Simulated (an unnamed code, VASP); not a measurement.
**Two plane-wave programs on CuO**

```
Cu O
1.0
     3.30980    0.00000    0.00000
    -1.65490    2.86637    0.00000
     0.00000    0.00000    5.42069
Cu O
2 2
Cartesian
  1.6549 0.9555 0.0000
  0.0000 1.9109 2.7103
  1.6549 0.9555 3.3890
  0.0000 1.9109 0.6787
```

Measurements of this composition are mostly on another form, of space group No. 15.

Alike in both runs: task single point; functional PBEsol; k mesh 9 × 9 × 5; occupations fermi-dirac, width 0.05 eV; no spin polarisation.

|  | VASP | unnamed code |
| --- | --- | --- |
| version | VASP 6.6.1 | unnamed code |
| potentials or method | VASP PAW PBE potentials, release 64 (Cu, O) | unnamed-code PAW |
| plane-wave cutoff (eV) | 520 | 420 |
| valence electrons in the cell | 34 | 50 |

```tsv
	VASP	unnamed code	unnamed code less VASP
gap on the k mesh at the Fermi level (eV)	none	none	-
pressure (GPa)	-16.2	-16.6	-0.46
largest component of the traceless stress (GPa)	0.78	0.81	+0.030
rms of the force components (eV/Å)	0.036	0.036	+0.0008
```

Atom by atom the forces differ by 0.001 eV/Å (rms over components). A gap of «none» marks a metal or a gap that the smearing closes. The functional is the same, so the differences come from potentials, cutoffs and numerics. The two sets of potentials don't hold the same shells in valence.

Caveats: the run has no spin polarisation; semilocal functionals often make such compounds metallic where correlation or magnetic order opens a gap, which also shifts bond lengths; so large a pressure means that the cell lies far from this level's equilibrium, or that cutoff or potentials fall short (VASP); the potentials were made for another functional, which shifts forces and pressure (VASP); the pressure holds a Pulay correction of +0.6 GPa for the finite cutoff (unnamed code); the PAW data sets come from PBE, with cores solved anew for the run's functional, which leaves a small shift of forces and pressure (unnamed code).

How long it took:

|  | VASP | unnamed code |
| --- | --- | --- |
| wall time | not given | 2.4 s |
| run on | 1 core | 2 threads |
| processor | Intel Xeon 6975P-C (Granite Rapids) | Arm Neoverse V2 |
| launch command | `mpirun -np 1 vasp_std > vasp.out` | `dft run input.yaml --threads 2 --pin off --max-ram 5632MiB --backend cpu --events-out ev --progress --plain --runs-dir out` |

Each run was timed once on a shared host, so it is rough. A run may also have computed things that aren't shown. The unnamed code was a development build.
